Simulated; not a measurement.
# ZrSi2: a short molecular-dynamics run

Aim: set ZrSi2 (a randomly packed cell, 6 atoms, not relaxed) in motion for 40 steps of 1 fs under a Langevin thermostat at 600 K, and see how temperature, energy and positions respond.

Program: an electronic-structure code. Level of theory: DFT PBE, plane waves, PAW, scalar-relativistic, no spin polarisation. These are calculated values, not measurements.

### 1 The structure to begin with

The cell holds 6 atoms (Si4Zr2): a = 4.720 Å, b = 4.824 Å, c = 4.853 Å, α = 76.95°, β = 87.09°, γ = 94.81°.

As a file:

```xyz
6
Lattice="4.7003 -0.2972 -0.3055 -0.0058 4.4724 1.8066 0.5108 -0.7435 4.7686" Properties=species:S:1:pos:R:3 pbc="T T T"
Si    4.5494    3.0521    1.3153
Si    4.6476    2.1872    3.8126
Zr    2.2217    2.4959    2.6352
Zr    4.1924    0.3612    1.5158
Si    2.6725    3.3424    5.1907
Si    0.9897    0.3248    4.0736
```

### 2 The run

input.yaml

```yaml
crystal:
  lattice:
    - [4.700306, -0.2972, -0.305541]
    - [-0.005765, 4.472414, 1.806647]
    - [0.510776, -0.74348, 4.768634]
  atoms:
    - { symbol: Si, position: [0.963218, 0.755002, 0.0515] }
    - { symbol: Si, position: [0.923125, 0.652064, 0.611612] }
    - { symbol: Zr, position: [0.43684, 0.643116, 0.336954] }
    - { symbol: Zr, position: [0.859378, 0.188027, 0.301699] }
    - { symbol: Si, position: [0.485437, 0.908507, 0.775423] }
    - { symbol: Si, position: [0.125796, 0.211032, 0.78235] }
kpoints:
  mp_grid: { grid: [3, 3, 3] }
magnetization:
  spin_polarized: false
scf:
  occupations: { method: cold, width: 0.15 }
hamiltonian:
  pseudopotentials: { kind: paw }
  xc: pbe
basis:
  ecutwfc: 420
md:
  timestep: 1.0
  n_steps: 40
  ensemble: nvt_langevin
  temperature: 600.0
  initial_velocities: maxwell_boltzmann
  seed: 964652
```

Run with:

```
$ dft run input.yaml --threads 2 --pin off --max-ram 2560MiB --backend cpu --events-out ev --progress --plain --runs-dir out
```

Log:

```text
Warning: md: disabling space-group detection — thermal motion breaks the input geometry's symmetry, so no spatial operation reduces the k-mesh or symmetrises the density; time reversal is kept, so that k and −k are solved as one point where they differ and the mesh holds both, and exact exchange and, on two spinor components, a DFT+U term hold to it where the run has them: on two components no moment then forms, and a state that bears one, which a typed moment (crystal.atoms[].spin; refused beside efield: under a hybrid functional) reaches, can lie lower, under hf by electronvolts; crystal.symmetry.detect: false (a key that needs symmetry detection or time reversal refuses this as the deck is read) with time_reversal: false beside it drops time reversal too
Warning: RAYON_NUM_THREADS=2 ignored (pool sized by the plan → 2); use --threads N
Engine: dft, aarch64-unknown-linux-gnu
Pseudopotentials: kind: paw
Pseudopotential: Si, paw, valence charge 4, recommended cutoff 420 eV (normal), Si.paw
Pseudopotential: Zr, paw, valence charge 12, recommended cutoff 420 eV (normal), Zr.paw
Functional definition: PBE
  parameter kappa = 0.804
  parameter beta = 0.06672455060314922
  exchange = pbe_x(kappa = kappa, mu = beta*pi^2/3)
  correlation = pbe_c(beta = beta)
Crystal: 6 atoms, lattice volume = 106.973 Å³
Basis set: ecut = 420 eV, 2081 PW (Γ), exchange–correlation on 64×72×72 points (8 copies of the dense FFT grid, shifted against one another)
Bands: 26, of which v1, the nominal top of the filled ones, is band 20 counted from 1 (19 counted from 0)
Symmetry: 1 space group operations
k-points: 14 of 27 (time reversal used)
Non-local potential: Si, projectors of the file, l = 0: 2, l = 1: 2, l = 2: 2
Non-local potential: Zr, projectors of the file, l = 0: 3, l = 1: 2, l = 2: 2, l = 3: 2
PAW form: soft (Blöchl's): semilocal exchange-correlation on the pseudo side does not see the compensation charge
PAW one-centre angular grid: Si, 110 points (default); XC on 64 Gauss nodes
PAW one-centre angular grid: Zr, 590 points (default); XC on 64 Gauss nodes
Initial density: superposition of atomic densities (neutral atoms: chi_scale 0, normalization atom), corrected by the library's trained network
Initial wavefunctions: pseudopotential atomic-orbital guess
Functional: x = pbe(κ = 0.804, μ = 0.2195149727645171), c = pbe(β = 0.06672455060314922)
SCF iter   1: F=—  HF=-10910.068247 eV  |F-HF|=—  |Δ(HF+E_count)|=         —  Δρ=5.63e-3  dr2=4.66e-2  ethr=1.77e-3  ⟨swp⟩=6.0  Hψ=1824  notcnv=0
preconditioner: auto → Kerker (q_TF=auto, 2.316 Å⁻¹)  [metal: Δε(μ)=0.033 eV  Ē_g=5.832 eV  σ=0.150 eV  W_gap=0.15  n_scr=22 (ndim 8)  ℏωp=17.6 eV  f_vac=0.000  D(μ)=3.39/eV (n_scr^D=24)]
SCF iter   2: F=—  HF=-10910.062578 eV  |F-HF|=—  |Δ(HF+E_count)|=   5.67e-3  S|Δr|=    0.00e0  Δρ=3.31e-3  dr2=1.61e-2  ethr=1.16e-4  ⟨swp⟩=1.0  Hψ=476  notcnv=0
SCF iter   3: F=—  HF=-10910.060237 eV  |F-HF|=—  |Δ(HF+E_count)|=   2.34e-3  S|Δr|=    0.00e0  Δρ=5.74e-4  dr2=7.72e-4  ethr=4.04e-5  ⟨swp⟩=2.0  Hψ=484  notcnv=0
SCF iter   4: F=—  HF=-10910.060174 eV  |F-HF|=—  |Δ(HF+E_count)|=   6.33e-5  S|Δr|=    0.00e0  Δρ=2.57e-4  dr2=1.42e-4  ethr=1.93e-6  ⟨swp⟩=2.1  Hψ=454  notcnv=0
SCF iter   5: F=—  HF=-10910.060157 eV  |F-HF|=—  |Δ(HF+E_count)|=   1.65e-5  S|Δr|=    0.00e0  Δρ=8.38e-5  dr2=1.65e-5  ethr=3.56e-7  ⟨swp⟩=2.4  Hψ=478  notcnv=0
SCF iter   6: F=—  HF=-10910.060169 eV  |F-HF|=—  |Δ(HF+E_count)|=   1.15e-5  S|Δr|=    0.00e0  Δρ=2.79e-5  dr2=1.96e-6  ethr=4.13e-8  ⟨swp⟩=2.2  Hψ=456  notcnv=0
SCF iter   7: F=—  HF=-10910.060170 eV  |F-HF|=—  |Δ(HF+E_count)|=   1.61e-6  S|Δr|=    0.00e0  Δρ=1.05e-5  dr2=2.59e-7  ethr=4.89e-9  ⟨swp⟩=2.0  Hψ=459  notcnv=0
SCF iter   8: F=—  HF=-10910.060170 eV  |F-HF|=—  |Δ(HF+E_count)|=   9.07e-9  S|Δr|=    0.00e0  Δρ=2.24e-6  dr2=9.29e-9  ethr=6.48e-10  ⟨swp⟩=2.0  Hψ=461  notcnv=0
SCF iter   9: F=-10910.060170 eV  HF=-10910.060170 eV  |F-HF|=4.91e-11  |Δ(HF+E_count)|=   1.53e-9  S|Δr|=    0.00e0  Δρ=6.02e-7  dr2=6.82e-10  ethr=1.50e-11  ⟨swp⟩=4.0  Hψ=1158  notcnv=0
SCF 1 converged in 9 iterations: F = -10910.060170 eV  dr2 = 6.82e-10
md step     0: t =     0.00 fs  T =   500.0 K  F+E_penalty+E_count = -10910.06017029 eV  E_kin = 0.387780 eV  (9 SCF iters)
[... 11 lines left out ...]
md step     1: t =     1.00 fs  T =   476.7 K  F+E_penalty+E_count = -10910.05390893 eV  E_kin = 0.369730 eV  (6 SCF iters)
[... 9 lines left out ...]
md step     2: t =     2.00 fs  T =   467.2 K  F+E_penalty+E_count = -10910.04568118 eV  E_kin = 0.362371 eV  (6 SCF iters)
[... 1 line left out ...]
md step     3: t =     3.00 fs  T =   475.5 K  F+E_penalty+E_count = -10910.03744816 eV  E_kin = 0.368744 eV  (6 SCF iters)
md step     4: t =     4.00 fs  T =   523.3 K  F+E_penalty+E_count = -10910.02913984 eV  E_kin = 0.405825 eV  (6 SCF iters)
md step     5: t =     5.00 fs  T =   502.0 K  F+E_penalty+E_count = -10910.02028475 eV  E_kin = 0.389298 eV  (4 SCF iters)
md step     6: t =     6.00 fs  T =   529.0 K  F+E_penalty+E_count = -10910.01056014 eV  E_kin = 0.410251 eV  (4 SCF iters)
md step     7: t =     7.00 fs  T =   518.2 K  F+E_penalty+E_count = -10910.00153660 eV  E_kin = 0.401899 eV  (4 SCF iters)
md step     8: t =     8.00 fs  T =   557.9 K  F+E_penalty+E_count = -10909.99331840 eV  E_kin = 0.432723 eV  (4 SCF iters)
md step     9: t =     9.00 fs  T =   558.5 K  F+E_penalty+E_count = -10909.98482488 eV  E_kin = 0.433133 eV  (4 SCF iters)
md step    10: t =    10.00 fs  T =   545.9 K  F+E_penalty+E_count = -10909.97605042 eV  E_kin = 0.423359 eV  (6 SCF iters)
md step    11: t =    11.00 fs  T =   568.4 K  F+E_penalty+E_count = -10909.96614422 eV  E_kin = 0.440841 eV  (4 SCF iters)
md step    12: t =    12.00 fs  T =   551.6 K  F+E_penalty+E_count = -10909.95600595 eV  E_kin = 0.427764 eV  (4 SCF iters)
md step    13: t =    13.00 fs  T =   582.4 K  F+E_penalty+E_count = -10909.94705982 eV  E_kin = 0.451708 eV  (4 SCF iters)
md step    14: t =    14.00 fs  T =   590.4 K  F+E_penalty+E_count = -10909.93944161 eV  E_kin = 0.457874 eV  (4 SCF iters)
md step    15: t =    15.00 fs  T =   631.2 K  F+E_penalty+E_count = -10909.93238798 eV  E_kin = 0.489501 eV  (4 SCF iters)
md step    16: t =    16.00 fs  T =   612.6 K  F+E_penalty+E_count = -10909.92353979 eV  E_kin = 0.475126 eV  (4 SCF iters)
md step    17: t =    17.00 fs  T =   674.8 K  F+E_penalty+E_count = -10909.91423106 eV  E_kin = 0.523361 eV  (4 SCF iters)
md step    18: t =    18.00 fs  T =   705.1 K  F+E_penalty+E_count = -10909.90633843 eV  E_kin = 0.546828 eV  (5 SCF iters)
md step    19: t =    19.00 fs  T =   642.6 K  F+E_penalty+E_count = -10909.89977928 eV  E_kin = 0.498372 eV  (4 SCF iters)
md step    20: t =    20.00 fs  T =   664.4 K  F+E_penalty+E_count = -10909.89471296 eV  E_kin = 0.515315 eV  (7 SCF iters)
md step    21: t =    21.00 fs  T =   639.7 K  F+E_penalty+E_count = -10909.89134151 eV  E_kin = 0.496122 eV  (4 SCF iters)
md step    22: t =    22.00 fs  T =   679.8 K  F+E_penalty+E_count = -10909.88895479 eV  E_kin = 0.527239 eV  (4 SCF iters)
md step    23: t =    23.00 fs  T =   715.5 K  F+E_penalty+E_count = -10909.88735343 eV  E_kin = 0.554920 eV  (4 SCF iters)
md step    24: t =    24.00 fs  T =   690.8 K  F+E_penalty+E_count = -10909.88586583 eV  E_kin = 0.535745 eV  (4 SCF iters)
md step    25: t =    25.00 fs  T =   672.7 K  F+E_penalty+E_count = -10909.88326804 eV  E_kin = 0.521689 eV  (4 SCF iters)
md step    26: t =    26.00 fs  T =   691.8 K  F+E_penalty+E_count = -10909.88130923 eV  E_kin = 0.536562 eV  (5 SCF iters)
md step    27: t =    27.00 fs  T =   686.8 K  F+E_penalty+E_count = -10909.88030769 eV  E_kin = 0.532672 eV  (4 SCF iters)
md step    28: t =    28.00 fs  T =   692.3 K  F+E_penalty+E_count = -10909.88063984 eV  E_kin = 0.536938 eV  (4 SCF iters)
md step    29: t =    29.00 fs  T =   699.5 K  F+E_penalty+E_count = -10909.88043797 eV  E_kin = 0.542474 eV  (4 SCF iters)
md step    30: t =    30.00 fs  T =   721.9 K  F+E_penalty+E_count = -10909.87944538 eV  E_kin = 0.559841 eV  (7 SCF iters)
md step    31: t =    31.00 fs  T =   686.4 K  F+E_penalty+E_count = -10909.88032179 eV  E_kin = 0.532370 eV  (4 SCF iters)
md step    32: t =    32.00 fs  T =   654.2 K  F+E_penalty+E_count = -10909.88110567 eV  E_kin = 0.507350 eV  (4 SCF iters)
md step    33: t =    33.00 fs  T =   620.2 K  F+E_penalty+E_count = -10909.88040317 eV  E_kin = 0.480995 eV  (4 SCF iters)
md step    34: t =    34.00 fs  T =   545.6 K  F+E_penalty+E_count = -10909.87942758 eV  E_kin = 0.423154 eV  (4 SCF iters)
md step    35: t =    35.00 fs  T =   452.8 K  F+E_penalty+E_count = -10909.87797050 eV  E_kin = 0.351135 eV  (5 SCF iters)
md step    36: t =    36.00 fs  T =   418.2 K  F+E_penalty+E_count = -10909.87644858 eV  E_kin = 0.324316 eV  (5 SCF iters)
md step    37: t =    37.00 fs  T =   497.6 K  F+E_penalty+E_count = -10909.87733887 eV  E_kin = 0.385905 eV  (4 SCF iters)
md step    38: t =    38.00 fs  T =   443.2 K  F+E_penalty+E_count = -10909.88090044 eV  E_kin = 0.343761 eV  (4 SCF iters)
md step    39: t =    39.00 fs  T =   412.3 K  F+E_penalty+E_count = -10909.88582510 eV  E_kin = 0.319795 eV  (5 SCF iters)
[... 10 lines left out ...]
md step    40: t =    40.00 fs  T =   416.6 K  F+E_penalty+E_count = -10909.89218917 eV  E_kin = 0.323110 eV  (7 SCF iters)
SCF converged after 7 iterations
Stability not checked: this state was not tested for a lower state beside it, because cold or Methfessel-Paxton smearing, or corrected tetrahedra, fill the levels in a way that the test cannot read (fill_not_monotonic; see scf.lower_state_search)
Free energy (F): -10909.892189 eV
Harris-Foulkes:  -10909.892189 eV  (|F-HF|=8.37e-11)
Internal energy: -10909.900976 eV  (E = F + TS)
E sigma→0 (E₀):  -10909.895118 eV
Entropy (-TS):   0.008787 eV (1.464 meV/atom)
Fermi energy:    11.419881 eV
--- Per-component energies (eV) ---
  E_band       = -159.919464
  E_kinetic    = 840.946855
  E_local      = -1701.240973  (includes V_loc(G=0)·N_el)
  E_nonlocal   = 264.644869
  E_hartree    = 591.553674
  E_xc         = -550.134488
  E_vxc        = -576.950377  (∫ρ·V_xc dr)
  E_paw        = -7958.871319  (= ΣΔE_a)
  E_vpaw       = -170.427531  (= ΣTr[D̂ρ^β])
  E_aug_tail   = 0.000076  (compensation charges beyond the density's cutoff)
  E_ewald      = -2396.799672
  E_smearing   = 0.008787  (= −TS)
  E_closure    = -0.000000  (closes the sum)
  Σ components = -10909.892189   (vs F -10909.892189, Δ=0.00e0)
--- Forces (eV/Å), atoms counted from 1 ---
  atom   1  Si    -0.24390259    -0.09192641    -1.07434720
  atom   2  Si    -0.94799581     0.95178835     1.13816462
  atom   3  Zr    -0.12525889    -0.01360466    -1.27269958
  atom   4  Zr     1.22063078     0.41426926    -0.63690574
  atom   5  Si    -0.47285716    -0.55560343     1.33868330
  atom   6  Si     0.56938670    -0.70492141     0.50709408
  max |Σ_I F_I| component: 1.05e-5 eV/Å
--- MD trajectory: 40 steps, t = 0.0 → 40.0 fs ---
  final state: T = 416.6 K   F+E_penalty+E_count = -10909.89218917 eV   E_kin = 0.323110 eV
```

It took 51 s on 2 threads of Arm Neoverse V2, shared host; peak memory 0.35 GiB.

### 3 Frames and traces

The trajectory, every 3 steps (energies from step 0); msd is the mean square displacement from the start, the centre of mass held:

```
time (fs)  T (K)  potential energy change (meV/atom)  msd Si (Å²)  msd Zr (Å²)
      0.0    500                                 0.0        0.000        0.000
      3.0    475                                 3.8        0.000        0.000
      6.0    529                                 8.3        0.002        0.000
      9.0    558                                12.6        0.004        0.001
     12.0    552                                17.4        0.007        0.001
     15.0    631                                21.3        0.011        0.002
     18.0    705                                25.6        0.016        0.003
     21.0    640                                28.1        0.021        0.004
     24.0    691                                29.1        0.028        0.004
     27.0    687                                30.0        0.034        0.005
     30.0    722                                30.1        0.040        0.006
     33.0    620                                30.0        0.046        0.007
     36.0    418                                30.6        0.051        0.008
     39.0    412                                29.1        0.055        0.008
     40.0    417                                28.0        0.056        0.009
```

time (fs), T (K) and a bar:
```
      0.0        500 ########
      2.0        467 #####
      3.0        475 ######
      5.0        502 ########
      7.0        518 ##########
      9.0        558 ##############
     10.0        546 #############
     12.0        552 #############
     14.0        590 #################
     16.0        613 ###################
     17.0        675 #########################
     19.0        643 ######################
     21.0        640 ######################
     23.0        716 #############################
     24.0        691 ###########################
     26.0        692 ###########################
     28.0        692 ###########################
     30.0        722 ##############################
     31.0        686 ###########################
     33.0        620 ####################
     35.0        453 ####
     37.0        498 ########
     38.0        443 ###
     40.0        417
```

### 4 Frames from the trajectory

Positions (Å) and forces (eV/Å):

```xyz
6
Lattice="4.700 -0.297 -0.306 -0.006 4.472 1.807 0.511 -0.743 4.769" Properties=species:S:1:pos:R:3:forces:R:3 pbc="T T T" time_fs=5.0 T=502 dE=0.0399
Si    4.572    3.060    1.312   -0.573   -0.486    0.797
Si    4.665    2.166    3.807   -0.065   -0.341   -0.665
Zr    2.219    2.492    2.640   -0.271   -0.427   -0.432
Zr    4.176    0.365    1.523    0.579    0.549   -0.619
Si    2.672    3.377    5.168    0.638   -0.468   -0.023
Si    1.032    0.321    4.060   -0.308    1.173    0.943
6
Lattice="4.700 -0.297 -0.306 -0.006 4.472 1.807 0.511 -0.743 4.769" Properties=species:S:1:pos:R:3:forces:R:3 pbc="T T T" time_fs=10.0 T=546 dE=0.0841
Si    4.586    3.062    1.312   -0.732   -0.368    0.659
Si    4.678    2.138    3.790   -0.250   -0.222   -0.453
Zr    2.215    2.487    2.646    0.014   -0.323   -0.639
Zr    4.165    0.375    1.529    0.761    0.408   -0.835
Si    2.685    3.419    5.145    0.878   -0.791    0.064
Si    1.078    0.321    4.059   -0.672    1.296    1.204
6
Lattice="4.700 -0.297 -0.306 -0.006 4.472 1.807 0.511 -0.743 4.769" Properties=species:S:1:pos:R:3:forces:R:3 pbc="T T T" time_fs=15.0 T=631 dE=0.1278
Si    4.597    3.066    1.317   -0.876   -0.263    0.387
Si    4.690    2.107    3.761   -0.473   -0.027   -0.099
Zr    2.212    2.480    2.651    0.296   -0.214   -0.883
Zr    4.155    0.382    1.532    0.990    0.300   -1.040
Si    2.712    3.448    5.118    0.949   -1.006    0.232
Si    1.125    0.326    4.062   -0.886    1.210    1.404
6
Lattice="4.700 -0.297 -0.306 -0.006 4.472 1.807 0.511 -0.743 4.769" Properties=species:S:1:pos:R:3:forces:R:3 pbc="T T T" time_fs=20.0 T=664 dE=0.1655
Si    4.602    3.066    1.334   -0.928   -0.145   -0.010
Si    4.702    2.068    3.722   -0.761    0.327    0.388
Zr    2.209    2.469    2.658    0.557   -0.082   -1.134
Zr    4.148    0.387    1.524    1.204    0.182   -1.207
Si    2.743    3.474    5.092    0.844   -1.090    0.446
Si    1.163    0.340    4.070   -0.915    0.809    1.517
6
Lattice="4.700 -0.297 -0.306 -0.006 4.472 1.807 0.511 -0.743 4.769" Properties=species:S:1:pos:R:3:forces:R:3 pbc="T T T" time_fs=25.0 T=673 dE=0.1769
Si    4.592    3.058    1.358   -0.827   -0.028   -0.397
Si    4.702    2.029    3.682   -0.971    0.696    0.810
Zr    2.211    2.461    2.663    0.570   -0.007   -1.288
Zr    4.144    0.388    1.510    1.365    0.121   -1.290
Si    2.788    3.492    5.073    0.475   -0.975    0.754
Si    1.185    0.357    4.091   -0.612    0.193    1.410
6
Lattice="4.700 -0.297 -0.306 -0.006 4.472 1.807 0.511 -0.743 4.769" Properties=species:S:1:pos:R:3:forces:R:3 pbc="T T T" time_fs=30.0 T=722 dE=0.1807
Si    4.575    3.047    1.382   -0.620    0.014   -0.705
Si    4.697    2.004    3.649   -1.052    0.896    1.068
Zr    2.215    2.457    2.666    0.382    0.024   -1.319
Zr    4.138    0.387    1.486    1.435    0.175   -1.222
Si    2.848    3.498    5.061    0.068   -0.821    1.043
Si    1.195    0.366    4.114   -0.211   -0.289    1.136
6
Lattice="4.700 -0.297 -0.306 -0.006 4.472 1.807 0.511 -0.743 4.769" Properties=species:S:1:pos:R:3:forces:R:3 pbc="T T T" time_fs=35.0 T=453 dE=0.1822
Si    4.555    3.043    1.397   -0.389   -0.010   -0.897
Si    4.685    1.991    3.630   -1.083    1.015    1.134
Zr    2.213    2.457    2.669    0.134    0.030   -1.332
Zr    4.131    0.388    1.458    1.383    0.295   -0.993
Si    2.900    3.493    5.050   -0.286   -0.675    1.269
Si    1.196    0.382    4.141    0.242   -0.656    0.819
6
Lattice="4.700 -0.297 -0.306 -0.006 4.472 1.807 0.511 -0.743 4.769" Properties=species:S:1:pos:R:3:forces:R:3 pbc="T T T" time_fs=40.0 T=417 dE=0.1680
Si    4.544    3.039    1.408   -0.244   -0.092   -1.074
Si    4.663    1.990    3.615   -0.948    0.952    1.138
Zr    2.211    2.464    2.668   -0.125   -0.014   -1.273
Zr    4.126    0.385    1.432    1.221    0.414   -0.637
Si    2.933    3.482    5.047   -0.473   -0.556    1.339
Si    1.191    0.392    4.171    0.569   -0.705    0.507
```

### 5 Outcome

```
                             quantity                          value
                               length               40 steps of 1 fs
     temperature, first and last step                  500 and 417 K
             temperature, second half  mean 605 K, from 412 to 722 K
        potential energy, second half    +30 meV/atom from the start
mean square displacement, second half          Si 0.039, Zr 0.006 Å²
```

In words: Against a set 600 K the second half averages 605 K, going from 664 to 417 K over that half. Over the second half Si atoms stand 0.2 Å (root mean square) from where they began, and the farthest move is 0.3 Å. 40 fs on 6 atoms is far too short and small for converged averages.
